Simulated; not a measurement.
# Relaxing PPb2

Computed with DFT PBE, scalar-relativistic, plane waves, PAW. Cutoff 420 eV, Γ-centred k mesh, Gaussian smearing, no spin polarisation in the final step.

The start puts PPb2 on the beta-cristobalite structure type (Fd-3m, No. 227), with P in place of Si, Pb in place of O, at a guessed volume.

```xyz
6
Lattice="0.0000 4.7377 4.7377 4.7377 0.0000 4.7377 4.7377 4.7377 0.0000" Properties=species:S:1:pos:R:3 pbc="T T T"
P     4.7377    4.7377    4.7377
P     7.1065    7.1065    7.1065
Pb    5.9221    5.9221    5.9221
Pb    5.9221    3.5532    3.5532
Pb    3.5532    3.5532    5.9221
Pb    3.5532    5.9221    3.5532
```

Cell and atoms relax at zero pressure; the relaxation can't lower the symmetry of the start. After a coarse first stage the cell is made exact in the group found at 0.06 Å.

Energies over the elements count from the elements' standard structures at the same level, with no empirical corrections.

(1) Describe the relaxed structure.

(2) What are its volume, energy, density and gap?

Results:

(1) It keeps Fd-3m (No. 227). The result has the beta-cristobalite structure. Conventional cell: a = 12.609 Å. Around P lie 4 Pb at 2.73 Å; around Pb lie 2 P at 2.73 Å.

```cif
data_structure
_symmetry_space_group_name_H-M 'Fd-3m:1'
_symmetry_Int_Tables_number 227
_cell_length_a 12.6086
_cell_length_b 12.6086
_cell_length_c 12.6086
_cell_angle_alpha 90.000
_cell_angle_beta 90.000
_cell_angle_gamma 90.000
_cell_volume 2004.46
loop_
_atom_site_label
_atom_site_type_symbol
_atom_site_symmetry_multiplicity
_atom_site_Wyckoff_symbol
_atom_site_fract_x
_atom_site_fract_y
_atom_site_fract_z
_atom_site_occupancy
P1 P 8 a 0.50000 0.00000 0.50000 1
Pb1 Pb 16 c 0.12500 0.12500 0.12500 1
```

(2) The volume per atom is 83.52 Å³ and the density is 2.95 g/cm³. The energy over the elements is 0.94 eV/atom. The gap on the 6×6×6 mesh is 0 eV (a metal).

The final run used a 6×6×6 mesh on its 6-atom cell and 0.10 eV smearing. For metals, differences of a few meV/atom aren't resolved. Spin–orbit coupling is left out. A structure relaxed within its symmetry needn't be a true minimum. The steps took of the order of 90 core-seconds in all.

Cost: 3 runs of about 1.5 core-minutes in all, on Intel Xeon 6975P-C (Granite Rapids) (shared hosts).